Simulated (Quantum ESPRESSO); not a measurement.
**CuO in Quantum ESPRESSO: the effect of target pressure**

CuO:

```xyz
2
Lattice="2.8363 0.0000 0.0000 -1.4182 2.4563 0.0000 0.0000 0.0000 2.7681" Properties=species:S:1:pos:R:3 pbc="T T T"
Cu    0.0000    0.0000    0.0000
O     1.4182    0.8188    1.3841
```

Measurements of this composition are mostly on another form, of space group No. 15.

Alike in all runs:

```yaml
Program: Quantum ESPRESSO 7.5
Task: phonons
Functional: LDA
Potentials_or_basis: GBRV 1.5 LDA
Cutoff: 762 eV
Density_cutoff: 6095 eV
k_mesh: 9 × 9 × 8
Occupations: cold, width 0.2 eV
Spin: no spin polarisation
```

Each run relaxes the cell or the atoms first.

| target pressure | relaxed volume (Å³/atom) | highest phonon frequency (cm⁻¹) |
| --- | --- | --- |
| 0 GPa | ? | ? |
| 10 GPa | 8.53 | 388 |
| 25 GPa | 8.10 | 446 |
| 50 GPa | 7.56 | 527 |
| 80 GPa | 7.11 | 602 |

Problem. What does the run with target pressure 0 GPa give?

Solution. Relaxed volume 8.90 Å³/atom; highest phonon frequency 341 cm⁻¹.

Worked out: In Murnaghan's law V^(-B') rises as a straight line in P. The other rows fit best with B' = 4.2, V0 = 8.90 Å³/atom and B0 = 213 GPa, which gives 8.90 Å³/atom at 0 GPa, against the run's 8.90. A parabola through the other rows of the highest phonon frequency, of slope 4.32 cm⁻¹ per GPa there, extrapolates to 346 cm⁻¹, against the run's 341.

Caveats: the mesh is thin for the phonons of a metal; an odd number of electrons without spin polarisation forces a metal; a magnetic or distorted state may lie lower; the run has no spin polarisation; the cell is more than 3 GPa from zero pressure, which shifts response properties (some runs); some modes are imaginary (some runs).

Cost: 5 timed runs behind this (LDA phonon) needed 3.7 to 4.6 min of wall time each (median 4 min), on one thread of Intel Xeon 6975P-C (Granite Rapids). The hosts were shared, so the times are rough.
